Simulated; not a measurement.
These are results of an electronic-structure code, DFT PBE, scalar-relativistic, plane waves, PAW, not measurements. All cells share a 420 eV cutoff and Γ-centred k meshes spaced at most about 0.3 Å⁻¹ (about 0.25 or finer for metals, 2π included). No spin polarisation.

The zero of energy is the elements' standard structures at the same level; no fitted shifts are applied. The references include crystalline Hg.

These are static total energies at zero pressure. The comparison covers the computed candidates alone. These runs have no spin–orbit coupling, which can matter for Hg.

A search for LiHg gave 7 distinct relaxed structures, 1 of them from databases. Coordination counts all near atoms (those within 1.25 times the shortest distance at each site; a plus sign parts nearer from farther groups).

Task: Which structure of LiHg came out lowest?

Result: The one with the caesium chloride type, space group Pm-3m (No. 221), reached from: a cell as deposited in COD. It has a = 3.339 Å, 18.6 Å³/atom, no gap on the mesh. Li is surrounded by 8 Hg at 2.89 Å and 6 Li at 3.34 Å; around Hg lie 8 Li at 2.89 Å and 6 Hg at 3.34 Å. Its energy over the elements is −0.39 eV/atom. It is a structure that the Crystallography Open Database (COD) lists.

Space group Pm-3m (No. 221). a = 3.339 Å, b = 3.339 Å, c = 3.339 Å, α = 90.00°, β = 90.00°, γ = 90.00°
```
atom  site  symmetry       x       y       z
  Li    1b      m-3m  0.5000  0.5000  0.5000
  Hg    1a      m-3m  0.0000  0.0000  0.0000
```

Task: How much higher is the P-3m1 structure with 22.1 Å³/atom and coordination Li 3+9, Hg 3+9 (reached from: LiMg type (P-3m1))?

Result: 219 meV/atom. It has no gap on its mesh.

Task: How much higher is the P-6m2 structure with 20.6 Å³/atom and coordination Li 6+6, Hg 6+6 (reached from: TcRh type (P-6m2))?

Result: 120 meV/atom. It has no gap on its mesh.

Some structure types and database cells were kept out of the candidates from the start, so a known form may be missing.
